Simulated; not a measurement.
Sn2GeAs4 in 8 trial structures

Sn2GeAs4 was placed in 8 structures, borrowed from other compounds or built from prototypes, and relaxed with PBEsol and then r2SCAN+rVV10, symmetry kept. Energies are static, from a final single point; gaps are the least over its mesh and special points. Simulated, non-magnetic, generated structures, which need not be known phases.

```json
{"start": "Ti2NiS4 type (No. 12)", "ends in": "C2/m", "volume (Å³/atom)": "23.75", "energy, r2SCAN+rVV10 (meV/atom)": "91", "gap, r2SCAN+rVV10 (eV)": "metal", "shaken (PBEsol)": "returns (7 atoms)"}
{"start": "Cu2HgI4 type (No. 111)", "ends in": "P-42m", "volume (Å³/atom)": "26.14", "energy, r2SCAN+rVV10 (meV/atom)": "4", "gap, r2SCAN+rVV10 (eV)": "0.49", "shaken (PBEsol)": "returns (7 atoms)"}
{"start": "Li2MnBr4 type (No. 65)", "ends in": "Cmmm", "volume (Å³/atom)": "24.29", "energy, r2SCAN+rVV10 (meV/atom)": "258", "gap, r2SCAN+rVV10 (eV)": "metal", "shaken (PBEsol)": "falls 140 meV"}
{"start": "K2MgH4 type (No. 139)", "ends in": "I4/mmm", "volume (Å³/atom)": "24.43", "energy, r2SCAN+rVV10 (meV/atom)": "553", "gap, r2SCAN+rVV10 (eV)": "metal", "shaken (PBEsol)": "not tested"}
{"start": "K2PdCl4 type (No. 123)", "ends in": "P4/mmm", "volume (Å³/atom)": "23.47", "energy, r2SCAN+rVV10 (meV/atom)": "400", "gap, r2SCAN+rVV10 (eV)": "metal", "shaken (PBEsol)": "falls 243 meV"}
{"start": "Al2ZnSe4 type (No. 6)", "ends in": "Pm", "volume (Å³/atom)": "25.99", "energy, r2SCAN+rVV10 (meV/atom)": "117", "gap, r2SCAN+rVV10 (eV)": "metal", "shaken (PBEsol)": "falls 4 meV"}
{"start": "Cu2HgI4 type (No. 121)", "ends in": "I-42m", "volume (Å³/atom)": "26.36", "energy, r2SCAN+rVV10 (meV/atom)": "6", "gap, r2SCAN+rVV10 (eV)": "0.27", "shaken (PBEsol)": "returns (7 atoms)"}
{"start": "Al2ZnS4 type (No. 82)", "ends in": "I-4", "volume (Å³/atom)": "25.93", "energy, r2SCAN+rVV10 (meV/atom)": "0", "gap, r2SCAN+rVV10 (eV)": "0.25", "shaken (PBEsol)": "returns (7 atoms)"}
```
Energies count from the lowest cell; the last column tells what a randomly displaced small cell does when relaxed without symmetry, which tests only the distortions that fit it.

The two lowest cells, from Al2ZnS4 type (No. 82) and Cu2HgI4 type (No. 111), differ by 4 meV an atom, too little for a functional to decide. With PBEsol some shaken cells land within 15 meV an atom of the lowest symmetric one. Other structures, not tried here, could lie lower.

The cells shaken are PBEsol's, whose volumes can differ from those tabled by ten per cent. The falls are PBEsol's, in meV an atom on the shaken cell's own mesh; a cell that falls isn't a minimum, and its place in the table may change once it distorts.

The cells in order of energy (the first three):
- Al2ZnS4 type (No. 82): I-4, 25.93 Å³ an atom. Sn has 4 As at 2.65 Å; Ge has 4 As at 2.47 Å; As has 1 Ge at 2.47 Å and 2 Sn at 2.65 Å.
- Cu2HgI4 type (No. 111): P-42m, 26.14 Å³ an atom. Around Sn lie 4 As at 2.64 Å; around Ge lie 4 As at 2.48 Å; around As lie 1 Ge at 2.48 Å and 2 Sn at 2.64 Å.
- Cu2HgI4 type (No. 121): I-42m, 26.36 Å³ an atom. Sn is surrounded by 4 As at 2.64 Å; Ge is surrounded by 4 As at 2.47 Å; As is surrounded by 1 Ge at 2.47 Å and 2 Sn at 2.64 Å.

The lowest symmetric cell:
```
CELL_PARAMETERS angstrom
-2.81808 2.81808 5.71313
2.81808 -2.81808 5.71313
2.81808 2.81808 -5.71313
ATOMIC_POSITIONS crystal
Sn 0.50000 0.50000 0.00000
Sn 0.25000 0.75000 0.50000
Ge 0.00000 0.00000 0.00000
As 0.05803 0.13765 0.47059
As 0.66706 0.58744 0.52941
As 0.41256 0.94197 0.07962
As 0.86235 0.33294 0.92038
```

No spin-orbit coupling is included; it can move band edges with weight on the heavy atoms by tenths of an eV.

Wall time of the runs with 7 atoms in the input: r2SCAN+rVV10 single point (8 runs), 17 to 63 s each; PBEsol relaxation (15 runs), 36 s to 6 min each; r2SCAN+rVV10 relaxation (8 runs), 48 s to 5.6 min each. They ran on 4 threads of Arm Neoverse V1 or Arm Neoverse V2. Launch command: `dft run input.yaml --threads 4 --pin off --max-ram 4608MiB --backend cpu --events-out ev --progress --plain --runs-dir out`. The times give a sense of scale, and aren't a controlled comparison. The hosts were shared with other jobs. The program was a development build.
